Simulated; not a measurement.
An input:

```yaml
crystal:
  lattice:
    - [14.0, 0.0, 0.0]
    - [0.0, 14.4, 0.0]
    - [0.0, 0.0, 14.8]
  atoms:
    - { symbol: Ta, position: [0.5, 0.5, 0.5], spin: 3.0 }
  symmetry: { detect: false, time_reversal: true }
hamiltonian:
  xc: pbe
  pseudopotentials:
    kind: paw
    paw:
      Ta: "pseudopotentials/Ta.paw"
basis:
  ecutwfc: 420
  fft_grid_basis: typed
kpoints:
  mp_grid: { grid: [1, 1, 1], shift: [0, 0, 0] }
magnetization:
  spin_polarized: true
scf:
  occupations: { method: fermi_dirac, width: 0.01 }
```

Output

```
Engine: dft, aarch64-unknown-linux-gnu
Pseudopotentials: kind: paw
Pseudopotential: Ta, paw, valence charge 13, recommended cutoff 420 eV (normal) 
Functional definition: PBE
  parameter kappa = 0.804
  parameter beta = 0.06672455060314922
  exchange = pbe_x(kappa = kappa, mu = beta*pi^2/3)
  correlation = pbe_c(beta = beta)
Crystal: 1 atoms, lattice volume = 2983.680 Å³
Basis set: ecut = 420 eV, 58327 PW (Γ)
Bands: 12, of which v1, the nominal top of the filled ones, is band 7 counted from 1 (6 counted from 0)
Symmetry: 1 space group operations
k-points: 1
Non-local potential: Ta, projectors of the file, l = 0: 3, l = 1: 2, l = 2: 2, l = 3: 1
PAW form: soft (Blöchl's): semilocal exchange-correlation on the pseudo side does not see the compensation charge
PAW one-centre angular grid: Ta, 590 points (default); XC on 64 Gauss nodes
Initial density: superposition of atomic densities (neutral atoms: chi_scale 0, normalization atom)
Starting moments: Σ|m| = 3 μB on 1 of 1 site
Initial wavefunctions: pseudopotential atomic-orbital guess
Functional: x = pbe(κ = 0.804, μ = 0.2195149727645171), c = pbe(β = 0.06672455060314922)
iter 1 solved again at ethr=5.37e-5 eV; its pass at ethr=3.10e-3 eV (dr2=6.98e-3 eV) is discarded
SCF iter   1: F=—  HF=-9923.789627 eV  |F-HF|=—  |Δ(HF+E_count)|=         —  Δρ=4.61e-4 (↑4.61e-4 ↓3.04e-4)  dr2=8.43e-3  dr2_m=3.41e-3  M=3.000 μB ∫|m|=3.005 μB  β_m=0.30  ethr=5.37e-5  ⟨swp⟩=2.5  Hψ=208  notcnv=0
Mixer restart at iter 1: flushing history
spin=Collinear: Resta preconditioning applied to the charge; magnetization (m = ρ↑ − ρ↓) channel mixes plain (no charge-response kernel on spin).
SCF iter   2: F=—  HF=-9923.803571 eV  |F-HF|=—  |Δ(HF+E_count)|=         —  Δρ=3.32e-3 (↑3.32e-3 ↓2.06e-4)  dr2=1.09e-1  dr2_m=7.62e-2  M=3.000 μB ∫|m|=3.006 μB  β_m=0.30  ethr=5.37e-5  ⟨swp⟩=2.5  Hψ=46  notcnv=0
Mixer restart at iter 2: flushing history
SCF iter   3: F=—  HF=-9924.263144 eV  |F-HF|=—  |Δ(HF+E_count)|=         —  Δρ=4.93e-3 (↑4.93e-3 ↓1.52e-4)  dr2=2.38e-1  dr2_m=1.68e-1  M=3.000 μB ∫|m|=3.013 μB  β_m=1.00  ethr=5.37e-5  ⟨swp⟩=2.5  Hψ=46  notcnv=0
SCF iter   4: F=—  HF=-9924.114565 eV  |F-HF|=—  |Δ(HF+E_count)|=   1.49e-1  Δρ=2.02e-4 (↑2.02e-4 ↓1.56e-4)  dr2=4.25e-4  dr2_m=7.74e-4  M=3.000 μB ∫|m|=3.019 μB  β_m=0.30  ethr=3.85e-4  ⟨swp⟩=3.0  Hψ=56  notcnv=0
SCF iter   5: F=—  HF=-9924.115574 eV  |F-HF|=—  |Δ(HF+E_count)|=   1.01e-3  Δρ=1.48e-4 (↑1.48e-4 ↓1.14e-4)  dr2=1.43e-4  dr2_m=4.20e-4  M=3.000 μB ∫|m|=3.019 μB  β_m=0.61  ethr=3.27e-6  ⟨swp⟩=4.0  Hψ=55  notcnv=0  defer=1
SCF iter   6: F=—  HF=-9924.116761 eV  |F-HF|=—  |Δ(HF+E_count)|=   1.19e-3  Δρ=2.07e-5 (↑2.07e-5 ↓1.62e-5)  dr2=4.48e-6  dr2_m=8.12e-6  M=3.000 μB ∫|m|=3.020 μB  β_m=0.62  ethr=1.10e-6  ⟨swp⟩=2.0  Hψ=54  notcnv=0  defer=2
SCF iter   7: F=—  HF=-9924.116789 eV  |F-HF|=—  |Δ(HF+E_count)|=   2.83e-5  Δρ=3.28e-6 (↑3.28e-6 ↓2.40e-6)  dr2=1.79e-7  dr2_m=1.54e-7  M=3.000 μB ∫|m|=3.021 μB  β_m=0.69  ethr=3.45e-8  ⟨swp⟩=2.0  Hψ=37  notcnv=0  defer=2
SCF iter   8: F=—  HF=-9924.116790 eV  |F-HF|=—  |Δ(HF+E_count)|=   7.52e-7  Δρ=1.55e-6 (↑1.55e-6 ↓9.42e-7)  dr2=2.18e-8  dr2_m=3.37e-8  M=3.000 μB ∫|m|=3.021 μB  β_m=0.84  ethr=1.38e-9  ⟨swp⟩=2.0  Hψ=32  notcnv=0  defer=2
SCF iter   9: F=—  HF=-9924.116790 eV  |F-HF|=—  |Δ(HF+E_count)|=   2.28e-7  Δρ=2.32e-6 (↑2.32e-6 ↓3.65e-7)  dr2=7.68e-8  dr2_m=4.38e-8  M=3.000 μB ∫|m|=3.021 μB  β_m=0.92  ethr=1.67e-10  ⟨swp⟩=1.0  Hψ=72  notcnv=0
SCF iter  10: F=—  HF=-9924.116791 eV  |F-HF|=—  |Δ(HF+E_count)|=   7.84e-8  Δρ=9.86e-7 (↑9.86e-7 ↓1.66e-7)  dr2=1.52e-8  dr2_m=7.83e-9  M=3.000 μB ∫|m|=3.021 μB  β_m=0.96  ethr=1.67e-10  ⟨swp⟩=3.0  Hψ=51  notcnv=0
SCF iter  11: F=-9924.116791 eV  HF=-9924.116791 eV  |F-HF|=3.13e-10  |Δ(HF+E_count)|=   1.61e-8  Δρ=2.07e-7 (↑2.07e-7 ↓4.69e-8)  dr2=1.34e-9  dr2_m=3.09e-10  M=3.000 μB ∫|m|=3.021 μB  ethr=1.17e-10  ⟨swp⟩=3.0  Hψ=50  notcnv=0
SCF 1 converged in 11 iterations: F = -9924.116791 eV  dr2 = 1.34e-9
iteration 11: the least curvature of the free energy that was read at this close is 0.001 (0.089 in the run's own bands): near zero (its residual is 0.005), and the free energy falls along no way that was tried (none was if the reading's last walks met no value under 0.05)
SCF converged after 11 iterations
Magnetization: 3.0000 μB (8.0000 up, 5.0000 down)
Absolute magnetization: 3.0216 μB (∫|ρ↑−ρ↓|, with the PAW one-centre terms)
Spin contamination: 0.0061 ħ² per cell (⟨S²⟩ above its minimum at these occupations)
Per-site moments (μB) at R_I (Å): [(3.0000311690826282, 5.775)]
Free energy (F): -9924.116791 eV
Harris-Foulkes:  -9924.116791 eV  (|F-HF|=3.13e-10)
Internal energy: -9924.116791 eV  (E = F + TS)
E sigma→0 (E₀):  -9924.116791 eV
Fermi energy:    -3.880246 eV
--- Per-component energies (eV) ---
  E_band       = -400.902329
  E_kinetic    = 357.733986
  E_local      = -2432.469223  (includes V_loc(G=0)·N_el)
  E_nonlocal   = 15.463522
  E_hartree    = 981.391533
  E_xc         = -211.570395
  E_vxc        = -194.672359  (∫ρ·V_xc dr)
  E_paw        = -8395.047044  (= ΣΔE_a)
  E_vpaw       = -109.741348  (= ΣTr[D̂ρ^β])
  E_aug_tail   = 0.000150  (compensation charges beyond the density's cutoff)
  E_ewald      = -239.619320
  E_smearing   = -0.000000  (= −TS)
  E_closure    = -0.000000  (closes the sum)
  Σ components = -9924.116791   (vs F -9924.116791, Δ=0.00e0)
--- Band table (eV) ---
  k-point 0 ↑: bands = ["-72.9281", "-39.5451", "-39.5451", "-39.5450", "-5.6327", "-4.1946", "-4.1946", "-4.1946", "-3.5699", "-3.5699", "-1.3978", "-1.3971"]
  k-point 0 ↓: bands = ["-71.9567", "-38.2168", "-38.2168", "-38.2168", "-4.5154", "-2.7054", "-2.7053", "-2.1477", "-2.1476", "-2.1475", "-0.8653", "-0.8634"]
```

Command:

```sh
dft run input.yaml --threads 4 --pin off --max-ram 10240MiB --backend cpu --events-out ev --progress --plain --runs-dir out
```

On 4 threads of Arm Neoverse V1 (shared host) this took about 25 s of wall time and 94 s of CPU time, with 1.5 GiB at the peak.
